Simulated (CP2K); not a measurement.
Crystal: CoO.

```
CELL_PARAMETERS angstrom
2.57053 0.00000 0.00000
0.00000 2.57053 0.00000
0.00000 0.00000 2.57053
ATOMIC_POSITIONS crystal
Co 0.00000 0.00000 0.00000
O 0.50000 0.50000 0.50000
```

Measurements of this composition are mostly on another form, of space group No. 225.

Base run:

```yaml
Program: CP2K 2026.2
Functional: PBE
Potentials_or_basis: POTENTIAL_UZH Co GTH-PBE-q17, O GTH-PBE-q6; TZVP-MOLOPT-PBE-GTH basis
Density_cutoff: 11565 eV
k_mesh: 10 × 10 × 10
Occupations: fermi-dirac, width 0.01 eV
Spin: collinear spin, ferromagnetic start
Starting_moments: "[3.0, 0.0] μB"
```

Its results: pressure 12.9 GPa; site moments Co +2.59; O +0.41 μB.

Q: The run is repeated on the same cell with these changes: functional from PBE to PBEsol; occupations from fermi-dirac, width 0.01 eV to fermi-dirac, width 0.05 eV. What comes out?

A: Pressure 2.1 GPa; site moments Co +2.57; O +0.43 μB.

Caveats: the basis of atomic orbitals isn't converged, which shifts pressures, moduli and gaps; a cell with one magnetic atom can't hold antiferromagnetic order, which such compounds often take; the potentials were made for another functional, which shifts forces and pressure (some runs).

Wall-clock times with 2 atoms in the input: PBEsol band structure, 2.9 min; PBE band structure, 3.7 min. They ran on one thread of Arm Neoverse V1. Launch command: `OMP_NUM_THREADS=1 cp2k.psmp -i coo_bands.inp -o coo_bands.out`. Each time covers all that its run computed. The hosts were shared with other jobs.
